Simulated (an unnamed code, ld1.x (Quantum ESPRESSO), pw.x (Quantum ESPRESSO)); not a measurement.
# From atom to crystal: TM potential for Ce (Z = 58)

| Quantity | Value |
| --- | --- |
| Element | Ce (Z = 58) |
| Generator | ld1.x (Quantum ESPRESSO) 7.5 |
| Type | norm-conserving Troullier–Martins (Kleinman–Bylander form) |
| Functional | PBE |
| Relativity | scalar-relativistic |
| Frozen core | [Xe] |
| Valence charge | 4 |
| Reference configuration | 4f0 5d2 6s2 6p0 |
| Partial waves | 6s (bound): rc 2.90 bohr; 6p (bound, empty): rc 4.00 bohr; 4f (bound, empty): rc 1.55 bohr; 5d (bound): rc 1.95 bohr |
| Local potential | the d channel |
| Core correction | none |

Atomic tests: cutoffs needed: 12 Ry and 18 Ry (the cutoffs (Ry, on a coarse ladder) from which the occupation-weighted sum of valence levels, in a spherical-Bessel basis at the reference potential, stays within 10 and 1 mRy of its value at 400 Ry) The cutoffs count occupied waves only; the empty 4f level needs 140 Ry at the loose tolerance.; ghost test: ghost states, extra bound levels that the all-electron valence spectrum of the same l lacks: s at -21.0 eV, p at -3.1 eV; a true bound ghost makes a file unfit for plane-wave use (spherical-Bessel basis up to 400 Ry, 20 bohr box); configuration tests: 4 of 7 tests not solved or not reliable.

Crystal test: bcc Ce in pw.x 7.5, no spin, 12³ k-points, Fermi–Dirac smearing 0.01 Ry, cutoffs 35/140 Ry. The reference is all-electron LAPW (unnamed code) with the same functional, mesh and smearing; V0 and B0 come from Birch–Murnaghan fits to the pressures at five volumes. Errors are pseudo minus all-electron; Δ is the rms difference of the E(V) curves that follow from these fits, minima aligned, over ±6 % about the mean V0. Mesh and smearing are coarse, so the numbers serve the comparison and aren't converged zero-temperature values; the lattice is a test structure that the element need not adopt. Spin polarisation and strong correlation are left out, which matters for this element.

All-electron: a0 = 3.858 Å (V0 = 28.70 Å³/atom), B0 = 24.6 GPa.

Q: How far does the potential miss the all-electron equation of state?

A: mean pressure error (GPa): +27.21. The pressure does not cross zero within the volumes sampled, so no fit is given. The largest radius (4.00 bohr) exceeds half the bond length (3.15 bohr), so the spheres overlap, which is one possible source of error among others. This is a poor potential for the solid. Note: ghost states, extra bound levels that the all-electron valence spectrum of the same l lacks: s at -21.0 eV, p at -3.1 eV. A true bound ghost makes a file unfit for plane-wave use. Atomic configuration tests: 4 of 7 tests not solved or not reliable.

```csv
V (Å³/atom),P all-electron (GPa),P pseudo (GPa)
27.170,1.47,29.92
27.885,0.74,28.60
28.600,0.09,27.32
29.315,-0.50,26.10
30.030,-1.04,24.88
```

Q: At the middle volume, how do free energy and pressure move when the wave cutoff is lowered (ecutrho kept at four times it)?

A:

```
cutoff (Ry)  shift of F (meV/atom)  shift of P (GPa)
         16                  +44.9             -0.61
         21                   +4.5             +0.08
         28                   +3.2             +0.11
```

The run at the middle volume (72 k-points, 30 iterations) took about 13 s on one core of a shared host (Neoverse-V2, 32 threads, 247 GiB, load 28).
